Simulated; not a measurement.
Runs of the program on CuO. The structure is hexagonal, space group P-6m2 (No. 187). Conventional cell: a = 2.836 Å, b = 2.836 Å, c = 2.768 Å, α = 90.00°, β = 90.00°, γ = 120.00°. Cu (site symmetry -6m2) has 6 O at 2.14 Å as nearest neighbours. O (site symmetry -6m2) is surrounded by 6 Cu at 2.14 Å. Measurements of this composition are mostly on another form, of space group No. 15.

| task | level | U | cell | cutoff (eV) | hubbard projectors | double counting | points for each segment of the path | gap on the mesh (eV) | pressure (GPa) | relaxed volume (Å³/atom) |
| --- | --- | --- | --- | --- | --- | --- | --- | --- | --- | --- |
| relaxation of cell and atoms | r2SCAN | - | relaxed | 500 | - | - | - | none | 0.0 | 9.30 |
| relaxation of cell and atoms | RPBE+D3(BJ) | - | relaxed | 420 | - | - | - | none | 0.0 | (b) |
| relaxation of cell and atoms | r2SCAN+U | Cu d U = 5.3 eV | relaxed | 500 | ortho-atomic (the default) | fll (the default) | - | none | 0.0 | (a) |
| band structure | PBEsol | - | as given | 420 | - | - | 14 | none | -9.4 | - |
| density of states | LDA | - | as given | 420 | - | - | - | none | -16.3 | - |

Alike in all rows: potentials or basis built-in PAW; no spin polarisation; k mesh 11 × 11 × 10; smearing fermi-dirac 0.05 eV.

**Question.** Estimate the missing entries.

**Answer.** (a) 9.48; (b) 8.71.

Caveats: an odd number of electrons without spin polarisation forces a metal; a magnetic or distorted state may lie lower; the run has no spin polarisation; the PAW data sets come from PBE, with cores solved anew for the run's functional, which leaves a small shift of forces and pressure; semilocal functionals often make such compounds metallic where correlation or magnetic order opens a gap, which also shifts bond lengths (some runs); the plane-wave basis is chosen anew once the cell has moved, so the energies of steps on either side of that aren't comparable (some runs); the potentials were made for another functional, which shifts forces and pressure (some runs).

A k mesh can miss the band edges.

A gap of «none» marks a metal or a gap under the smearing width.

Not every run made on this cell is shown here.

Cost: 5 timed runs behind this (inputs of 2 atoms) took 3.6 to 31 s of wall time each (median 15 s), on 2 threads of Arm Neoverse V1 or Arm Neoverse V2. Among them: PBEsol band structure, 3.6 s; RPBE+D3(BJ) cell relaxation, 15 s; r2SCAN cell relaxation, 28 s; r2SCAN+U cell relaxation, 31 s. Launch command: `dft run input.yaml --threads 2 --pin off --max-ram 5632MiB --backend cpu --events-out ev --progress --plain --runs-dir out`. The times give a sense of scale, and aren't a controlled comparison. The hosts were shared with other jobs. The program was a development build.
